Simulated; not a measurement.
# Zn2TeS: a single-point run

Aim: a sound single-point run of Zn2TeS. The structure is shown as the input types it. The cell is built on a prototype (ordering on wurtzite) and needn't be the phase found in nature.

Program: an electronic-structure code. Level of theory: density functional or hybrid calculation with the settings of its input, plane waves (as first typed). These are calculated values, not measurements.

5 further runs of the same task are left out: 1 for a known fault of the program, 4 that didn't finish.

## (1) The starting structure

Symmetry: P3m1, No. 156, trigonal system. The conventional cell has a = 4.070 Å, b = 4.070 Å, c = 6.685 Å, α = 90.00°, β = 90.00°, γ = 120.00°. S (site symmetry 3m) has 4 Zn at 2.33 to 2.44 Å as nearest neighbours. Around Te (site symmetry 3m) lie 4 Zn at 2.58 to 2.64 Å. Zn (site symmetry 3m) has 1 S at 2.33 Å and 3 Te at 2.58 Å as nearest neighbours. Zn (site symmetry 3m) has 3 S at 2.44 Å and 1 Te at 2.64 Å as nearest neighbours.

Structure file:

```cif
data_structure
_symmetry_space_group_name_H-M 'P3m1'
_symmetry_Int_Tables_number 156
_cell_length_a 4.0696
_cell_length_b 4.0696
_cell_length_c 6.6852
_cell_angle_alpha 90.000
_cell_angle_beta 90.000
_cell_angle_gamma 120.000
_cell_volume 95.89
loop_
_atom_site_label
_atom_site_type_symbol
_atom_site_symmetry_multiplicity
_atom_site_Wyckoff_symbol
_atom_site_fract_x
_atom_site_fract_y
_atom_site_fract_z
_atom_site_occupancy
S1 S 1 a 0.00000 0.00000 0.00130 1
Te1 Te 1 c 0.66667 0.33333 0.49556 1
Zn1 Zn 1 a 0.00000 0.00000 0.65319 1
Zn2 Zn 1 c 0.66667 0.33333 0.09996 1
```

## (2) The calculation

input.yaml reads:

```yaml
crystal:
  lattice:
    - [4.0696257641, 0.0, 0.0]
    - [-2.034812882, 3.5243992956, 0.0]
    - [0.0, 0.0, 6.6852206726]
  atoms:
    - { symbol: S, position: [0.6666666667, 0.3333333333, 0.0012969091] }
    - { symbol: Te, position: [0.3333333333, 0.6666666667, 0.4955578789] }
    - { symbol: Zn, position: [0.6666666667, 0.3333333333, 0.6531871381] }
    - { symbol: Zn, position: [0.3333333333, 0.6666666667, 0.0999580739] }
kpoints:
  mp_grid: { grid: [6, 6, 2] }
hamiltonian:
  xc: hse06
scf:
  occupations: { method: fixed }
  n_extra_bands: 5
  max_iter: 78
output:
  forces: true
  stress: true
  eigenvalues: true
basis:
  ecutwfc: 160
```

On the command line:

```
$ dft run input.yaml --threads 4 --pin off --max-ram 3686MiB --backend cpu --events-out ev --progress --plain --runs-dir out
```

What happens when this is run?

The program finished normally, with warnings (cutoff below recommended, stress exchange threshold loose, stress scf threshold loose). Its log warns: «basis.ecutwfc = 160 eV is below the records' recommended 420 eV ...»

Look at the input: basis.ecutwfc is 160. The cutoff lies far under what these potentials need. The potentials' recommended cutoff is 420 eV.

The test: delete basis.ecutwfc (the default then holds).

Timing: of two timed runs behind this (inputs of 4 atoms), the shorter took 10 s of wall time and the longer 35 s, on 4 threads of Arm Neoverse V1. Among them: HSE06 single point, 35 s. The hosts were shared, and the program was a development build.
